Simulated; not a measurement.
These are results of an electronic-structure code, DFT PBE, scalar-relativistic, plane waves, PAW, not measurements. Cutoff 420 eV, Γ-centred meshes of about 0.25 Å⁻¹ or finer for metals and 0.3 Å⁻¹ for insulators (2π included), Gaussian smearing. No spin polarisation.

These relaxed cells of ZnCdSe₂ both derive from the wurtzite structure, more or less distorted, and differ in how Zn and Cd are arranged on its sites.

Cell 1.

```
Zn Cd Se
1.0
     4.20534    0.00000    0.00000
    -2.10267    3.64193    0.00000
     0.00000    0.00000    6.94444
Zn Cd Se
1 1 2
Direct
  0.00000 0.00000 0.99903
  0.33333 0.66667 0.50485
  0.00000 0.00000 0.35626
  0.33333 0.66667 0.88987
```

Cell 2.

```
Zn Cd Se
1.0
     4.19493    0.00000    0.00000
     0.00000    7.31920    0.00000
     0.00000    0.00000    6.90514
Zn Cd Se
2 2 4
Direct
  0.00000 0.83901 0.49857
  0.00000 0.16098 0.99857
  0.50000 0.33035 0.50220
  0.50000 0.66965 0.00220
  0.00000 0.84895 0.85915
  0.00000 0.15105 0.35915
  0.50000 0.31902 0.89008
  0.50000 0.68098 0.39008
```

Problem. Which of the two orders is favoured, and by what margin per atom?

Solution. Cell 2 (Pmc2_1) is lower; cell 1 (P3m1) lies 17 meV/atom higher. Cell 2, 26.5 Å³/atom, gap 0.75 eV on its mesh: Zn is surrounded by 4 Se at 2.48–2.51 Å; around Cd lie 4 Se at 2.66–2.68 Å; Se on its first site has 2 Zn at 2.48–2.49 Å and 2 Cd at 2.66 Å; Se on its second site has 2 Zn at 2.51 Å and 2 Cd at 2.68 Å. Cell 1, 26.6 Å³/atom, gap 0.64 eV on its mesh: Zn has 4 Se at 2.48–2.54 Å; around Cd lie 4 Se at 2.64–2.67 Å; around Se on its first site lie 1 Zn at 2.48 Å and 3 Cd at 2.64 Å; around Se on its second site lie 3 Zn at 2.54 Å and 1 Cd at 2.67 Å. Another cell of the search lies lower still, by 7 meV/atom.

Kohn–Sham gaps at this level usually fall short of measured ones. With atoms moved at random, cell 2 came back. Cell 1 had no clear such test and can be a saddle point. Other orderings may lie lower.

Time and hardware: 3 of the runs behind this (PBE cell relaxation; inputs of 4 to 8 atoms) needed 26 s to 3.4 min of wall time each, on one thread of Arm Neoverse V2. Launch command: `dft run input.yaml --threads 1 --pin off --max-ram 2560MiB --backend cpu --events-out ev --progress --plain --runs-dir out`. The hosts were shared, so the times are rough. The program was a development build.
